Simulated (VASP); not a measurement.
# TiTe: optical spectrum with PBE

TiTe:

```
Ti Te
1.0
     0.00000    3.31060    3.31060
     3.31060    0.00000    3.31060
     3.31060    3.31060    0.00000
Ti Te
1 1
Direct
  0.00000 0.00000 0.00000
  0.25000 0.25000 0.25000
```

The cell comes from a database or a generator and needn't be the stable form of this composition.

```json
{"Program": "VASP 6.6.1", "Task": "optical spectrum", "Functional": "PBE", "Potentials or basis": "VASP PAW PBE potentials, release 64 (Ti_sv, Te)", "Cutoff": "520 eV", "k mesh": "7 × 7 × 7", "Occupations": "gaussian, width 0.02 eV", "Spin": "no spin polarisation", "Further INCAR settings": "ALGO = Fast; EDIFF = 1e-07; NBANDS = 41"}
```

```yaml
Pressure: -6.3 GPa
Band_gap_on_the_k_mesh: none (metal or under the smearing width)
```

Levels at points of the mesh, in eV from the Fermi level:
```
           k point  band 6  band 7  band 8  band 9  band 10  band 11  band 12  band 13
(0.00, 0.00, 0.00)   -2.95   -2.95   -2.95    0.09     0.09     0.93     2.22     2.22
```

Dielectric function (mean over the directions given):
```csv
energy (eV),real part,imaginary part
0.31,-5.56,78.74
1.33,-3.59,14.21
2.35,5.34,0.05
3.37,0.51,6.67
4.40,0.24,3.87
5.42,0.78,7.42
6.44,-1.10,4.74
7.46,-0.67,5.51
8.49,-2.03,1.77
9.51,-1.10,1.88
10.63,-0.55,1.46
11.66,0.18,0.40
12.68,-0.41,1.08
13.70,-0.05,0.70
14.72,0.02,0.37
15.75,0.20,0.20
16.77,0.31,0.33
17.79,0.34,0.22
18.82,0.48,0.18
19.94,0.49,0.20
```

Wall time 110 s on 1 thread of Intel(R) Xeon(R) Platinum 8375C CPU @ 2.90GHz (Ice Lake), with other jobs on the host, peak memory 0.26 GiB.

Caveat: spectra need much finer meshes, so this one isn't converged; independent-particle spectra lack excitons; the intraband (Drude) part of a metal's response may be missing. The run has no spin-orbit coupling, so splittings on Te are missing.
